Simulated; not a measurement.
A plane-wave DFT run (scalar-relativistic PAW potentials unless the input names others): input and command.

```yaml
crystal:
  lattice:
    - [5.8375852985, 0.0, 0.0]
    - [0.0, 5.8375852985, 0.0]
    - [0.0, 0.0, 5.8375852985]
  atoms:
    - { symbol: "Y", position: [0.0, 0.5, 0.25] }
    - { symbol: "Y", position: [0.0, 0.5, 0.75] }
    - { symbol: "Y", position: [0.25, 0.0, 0.5] }
    - { symbol: "Y", position: [0.75, 0.0, 0.5] }
    - { symbol: "Y", position: [0.5, 0.75, 0.0] }
    - { symbol: "Y", position: [0.5, 0.25, 0.0] }
    - { symbol: Re, position: [0.0, 0.0, 0.0] }
    - { symbol: Re, position: [0.5, 0.5, 0.5] }
basis:
  ecutwfc: 420
kpoints:
  mp_grid: { grid: [8, 8, 8] }
hamiltonian:
  xc: pbe
scf:
  occupations: { method: gaussian, width: 0.2 }
  algorithm: density_mixing
output:
  forces: true
  eigenvalues: true
  stress: true
```

```bash
dft run input.yaml --threads 1 --pin off --max-ram 2560MiB --backend cpu --events-out ev --progress --plain --runs-dir out
```

Abridged log:
```
Pseudopotentials: kind: paw
Pseudopotential: Y, paw, valence charge 11, recommended cutoff 420 eV (normal)
Pseudopotential: Re, paw, valence charge 15, recommended cutoff 420 eV (normal)
Functional definition: PBE
Crystal: 8 atoms, lattice volume = 198.930 Å³
Basis set: ecut = 420 eV, 3887 PW (Γ), exchange–correlation on 80×80×80 points (8 copies of the dense FFT grid, shifted against one another)
Bands: 58, of which v1, the nominal top of the filled ones, is band 48 counted from 1 (47 counted from 0)
Symmetry: 48 space group operations
Space group: Pm-3n (ITA 223), of the structure as read, at distance tolerance 5.8e-5 Å
k-points: 35 of 512
Initial density: superposition of atomic densities (neutral atoms: chi_scale 0, normalization atom), corrected by the library's trained network
Initial wavefunctions: pseudopotential atomic-orbital guess
Functional: x = pbe(κ = 0.804, μ = 0.21951497), c = pbe(β = 0.06672455)
SCF iter   1: F=—  HF=-44824.555714 eV  |F-HF|=—  |Δ(HF+E_count)|=         —  Δρ=7.89e-3  dr2=1.85e-1  ethr=1.77e-3  ⟨swp⟩=5.3  Hψ=6699  notcnv=0
SCF iter   2: F=—  HF=-44824.550535 eV  |F-HF|=—  |Δ(HF+E_count)|=   5.18e-3  Δρ=3.90e-3  dr2=3.22e-2  ethr=1.93e-4  ⟨swp⟩=1.0  Hψ=2345  notcnv=0
SCF iter   3: F=—  HF=-44824.549041 eV  |F-HF|=—  |Δ(HF+E_count)|=   1.49e-3  Δρ=7.74e-4  dr2=9.44e-4  ethr=3.36e-5  ⟨swp⟩=1.5  Hψ=2090  notcnv=0
SCF iter   4: F=—  HF=-44824.549149 eV  |F-HF|=—  |Δ(HF+E_count)|=   1.08e-4  Δρ=1.39e-4  dr2=3.71e-5  ethr=9.83e-7  ⟨swp⟩=2.0  Hψ=2600  notcnv=0
SCF iter   5: F=—  HF=-44824.549209 eV  |F-HF|=—  |Δ(HF+E_count)|=   5.94e-5  Δρ=2.21e-5  dr2=8.14e-7  ethr=3.86e-8  ⟨swp⟩=2.5  Hψ=3729  notcnv=0
SCF iter   6: F=-44824.549209 eV  HF=-44824.549209 eV  |F-HF|=4.43e-9  |Δ(HF+E_count)|=   1.73e-7  Δρ=4.14e-6  dr2=2.68e-8  ethr=1.04e-10  ⟨swp⟩=6.0  Hψ=7111  notcnv=0
SCF 1 converged in 6 iterations: F = -44824.549209 eV  dr2 = 2.68e-8
SCF converged after 6 iterations
Free energy (F): -44824.549209 eV
Harris-Foulkes:  -44824.549209 eV  (|F-HF|=4.43e-9)
Internal energy: -44824.260579 eV  (E = F + TS)
E sigma→0 (E₀):  -44824.404894 eV
Entropy (-TS):   -0.288630 eV (-36.079 meV/atom)
Fermi energy:    12.771820 eV
--- Forces (eV/Å), atoms counted from 1 ---
  atom   1  Y      0.00000000     0.00000000     0.00000000
  atom   2  Y      0.00000000     0.00000000     0.00000000
  atom   3  Y      0.00000000     0.00000000     0.00000000
  atom   4  Y      0.00000000     0.00000000     0.00000000
  atom   5  Y      0.00000000     0.00000000     0.00000000
  atom   6  Y      0.00000000     0.00000000     0.00000000
  atom   7  Re     0.00000000     0.00000000     0.00000000
  atom   8  Re     0.00000000     0.00000000     0.00000000
--- Stress (GPa, compression-positive) ---
        0.110211       0.000000       0.000000
        0.000000       0.110211       0.000000
        0.000000       0.000000       0.110211
  P = ⅓ Tr σ = 0.1102 GPa (1.102 kbar)
```

Apart from outputs, empty bands and the relaxation, which only the reference makes, the input differs from a reference run on usual settings in scf.occupations.width: 0.1 → 0.2; scf.algorithm: not typed → "density_mixing". The reference, at the same geometry, ended its own course with pressure -0.01 GPa, largest force 0.000 eV/Å, no gap on the mesh. This run converged in 6 SCF iterations with an energy at zero smearing 1.04 meV/atom below the reference's, pressure 0.11 GPa, largest force 0.000 eV/Å, no gap on the mesh. Its smearing width is looser than usual, and the result moved.

It took 15 s on 1 thread of Intel(R) Xeon(R) Platinum 8375C CPU @ 2.90GHz (Ice Lake), with other jobs on the host, peak memory 0.63 GiB.